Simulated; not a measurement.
A Cd vacancy in wurtzite CdS, 95 atoms, charge −2

All numbers come from an electronic-structure code (PAW, plane waves, no spin–orbit coupling) at the single k point (¼, ¼, ¼) without its symmetry partners. The atoms were relaxed with PBEsol in a fixed cell; other functionals are single points on those atoms unless said otherwise. The valence top and gap of the host come from its small cell on a dense mesh, with the band extrema sought between the mesh points, lined up by the mean potential, PBEsol gap 1.09 eV, r²SCAN gap 1.70 eV. The charge correction uses an assumed dielectric constant of 9.0.

Relaxed structure:

```cif
data_structure
_symmetry_space_group_name_H-M 'P 1'
_symmetry_Int_Tables_number 1
_cell_length_a 12.3705
_cell_length_b 14.2842
_cell_length_c 13.4213
_cell_angle_alpha 90.000
_cell_angle_beta 90.000
_cell_angle_gamma 90.000
_cell_volume 2371.58
loop_
_atom_site_label
_atom_site_type_symbol
_atom_site_fract_x
_atom_site_fract_y
_atom_site_fract_z
_atom_site_occupancy
Cd1 Cd 0.16821 0.08471 0.25149 1
Cd2 Cd 0.16796 0.08532 0.74970 1
Cd3 Cd 0.00026 0.33523 0.25162 1
Cd4 Cd 0.99998 0.33473 0.74872 1
Cd5 Cd 0.50006 0.08499 0.25220 1
Cd6 Cd 0.50017 0.08580 0.74760 1
Cd7 Cd 0.33547 0.33505 0.26000 1
Cd8 Cd 0.34173 0.33827 0.74596 1
Cd9 Cd 0.16794 0.58292 0.25221 1
Cd10 Cd 0.16855 0.58232 0.74710 1
Cd11 Cd 0.00032 0.83299 0.25133 1
Cd12 Cd 0.00003 0.83333 0.75020 1
Cd13 Cd 0.83230 0.08470 0.25112 1
Cd14 Cd 0.83220 0.08512 0.74977 1
Cd15 Cd 0.66493 0.33499 0.25995 1
Cd16 Cd 0.65838 0.33819 0.74554 1
Cd17 Cd 0.50009 0.58174 0.25979 1
Cd18 Cd 0.49997 0.57520 0.74549 1
Cd19 Cd 0.33392 0.83235 0.25133 1
Cd20 Cd 0.33404 0.83229 0.74953 1
Cd21 Cd 0.83236 0.58287 0.25196 1
Cd22 Cd 0.83154 0.58219 0.74722 1
Cd23 Cd 0.66618 0.83244 0.25127 1
Cd24 Cd 0.66612 0.83218 0.74947 1
Cd25 Cd 0.00018 0.16847 0.49833 1
Cd26 Cd 0.00001 0.16783 0.00070 1
Cd27 Cd 0.33396 0.17611 0.49701 1
Cd28 Cd 0.33407 0.16860 0.00047 1
Cd29 Cd 0.17532 0.41275 0.49670 1
Cd30 Cd 0.16791 0.41660 0.00048 1
Cd31 Cd 0.99974 0.66488 0.50001 1
Cd32 Cd 0.00012 0.66555 0.00038 1
Cd33 Cd 0.66643 0.17598 0.49669 1
Cd34 Cd 0.66609 0.16874 0.00048 1
Cd35 Cd 0.50023 0.41709 0.00069 1
Cd36 Cd 0.34186 0.66207 0.49687 1
Cd37 Cd 0.33435 0.66560 0.00040 1
Cd38 Cd 0.16767 0.91725 0.50058 1
Cd39 Cd 0.16712 0.91716 0.00076 1
Cd40 Cd 0.82525 0.41263 0.49650 1
Cd41 Cd 0.83201 0.41666 0.00050 1
Cd42 Cd 0.65810 0.66210 0.49683 1
Cd43 Cd 0.66575 0.66557 0.00046 1
Cd44 Cd 0.50001 0.91782 0.49942 1
Cd45 Cd 0.50013 0.91758 0.00031 1
Cd46 Cd 0.83258 0.91727 0.50035 1
Cd47 Cd 0.83308 0.91707 0.00086 1
S1 S 0.00030 0.16737 0.18926 1
S2 S 0.00007 0.16694 0.68802 1
S3 S 0.33384 0.16859 0.18859 1
S4 S 0.33309 0.16809 0.68741 1
S5 S 0.16817 0.41647 0.18850 1
S6 S 0.16743 0.41581 0.68746 1
S7 S 0.00013 0.66640 0.18871 1
S8 S 0.00008 0.66672 0.68908 1
S9 S 0.66651 0.16855 0.18860 1
S10 S 0.66728 0.16812 0.68736 1
S11 S 0.50026 0.41703 0.18710 1
S12 S 0.49995 0.41694 0.67369 1
S13 S 0.33466 0.66609 0.18852 1
S14 S 0.33464 0.66702 0.68747 1
S15 S 0.16699 0.91722 0.18930 1
S16 S 0.16692 0.91734 0.68941 1
S17 S 0.83228 0.41628 0.18860 1
S18 S 0.83271 0.41587 0.68731 1
S19 S 0.66562 0.66611 0.18855 1
S20 S 0.66561 0.66680 0.68752 1
S21 S 0.50015 0.91746 0.18892 1
S22 S 0.50015 0.91754 0.68860 1
S23 S 0.83324 0.91714 0.18944 1
S24 S 0.83331 0.91729 0.68924 1
S25 S 0.16786 0.08415 0.43959 1
S26 S 0.16684 0.08389 0.93883 1
S27 S 0.00038 0.33576 0.43962 1
S28 S 0.00000 0.33419 0.93813 1
S29 S 0.50005 0.08435 0.43976 1
S30 S 0.50010 0.08386 0.93745 1
S31 S 0.34623 0.34017 0.44299 1
S32 S 0.33362 0.33392 0.93629 1
S33 S 0.16746 0.58356 0.43979 1
S34 S 0.16699 0.58357 0.93712 1
S35 S 0.00008 0.83344 0.43958 1
S36 S 0.99994 0.83341 0.93914 1
S37 S 0.83237 0.08417 0.43941 1
S38 S 0.83327 0.08387 0.93889 1
S39 S 0.65443 0.34013 0.44303 1
S40 S 0.66658 0.33388 0.93600 1
S41 S 0.49985 0.57110 0.44293 1
S42 S 0.50009 0.58354 0.93592 1
S43 S 0.33329 0.83257 0.43935 1
S44 S 0.33340 0.83339 0.93878 1
S45 S 0.83247 0.58342 0.43953 1
S46 S 0.83319 0.58352 0.93733 1
S47 S 0.66675 0.83238 0.43950 1
S48 S 0.66666 0.83340 0.93859 1
```

Chemical potentials μ are those of reference phases of the elements at zero temperature by the same functional (the usual solids, diamond for C, grey Sn, and the molecules H2, N2, O2, F2, Cl2, Br2 and S8).

```csv
functional,E(defect) − E(host) − Σ nμ + q·E_VBM (eV),monopole (eV),alignment (eV),formation energy at E_F = VBM (eV),moment (μB),"wall time, shared host"
PBEsol,3.83,0.68,0.16,4.67,0.0,18 s on NVIDIA GB300 (relaxation)
```

(1) Estimate the formation energy and moment that r²SCAN gives on these atoms.

r²SCAN one-electron levels near the gap (the ten most localised at most), from the host's valence top, not corrected for the charge's images:

```csv
level (eV),spin,filling,atoms sharing it,element of the atom with most weight
-0.05,up,1.00,7.6,S
-0.05,down,1.00,7.6,S
0.03,up,1.00,9.7,S
0.03,down,1.00,9.7,S
0.09,up,1.00,8.8,S
0.09,down,1.00,8.8,S
```

All elements are taken at their own reference at once; growth conditions shift these energies, within the limits that competing phases set.

One k point and a cell of this size can leave errors of several tenths of an eV in such numbers.

## Answers

(1) 5.16 eV at E_F = VBM (4.30 eV before the monopole term 0.68 eV and the alignment 0.18 eV), moment 0.0 μB.
